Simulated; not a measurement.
## Equation of state of arsenic, hcp

Theory: DFT, PBE, plane waves (420 eV) with PAW, scalar-relativistic.

The cell is scaled uniformly from the relaxed one, with fractional coordinates and shape fixed. Energies are extrapolated to zero smearing, pressures are those at the given smearing. Magnetic state: spin not included.

```
V (Å³/atom)  E − E₀ (meV/atom)  P (GPa)
     16.942               88.0    13.56
     17.712               36.8     8.12
     18.482                9.0     3.76
     19.252                0.0     0.23
     20.022                6.4    -2.64
     20.792               25.2    -4.96
     21.562               54.0    -6.85
```

Fit a third-order Birch-Murnaghan equation.

V₀ = 19.29 Å³/atom, B₀ = 79 GPa, B₀′ = 4.2.

Timing: 7 timed runs behind this (PBE equation of state) took 4.6 to 8.2 s of wall time each (median 6.7 s), on one thread of Intel Xeon Platinum 8259CL (Skylake/Cascade Lake). Shared hosts; development build.
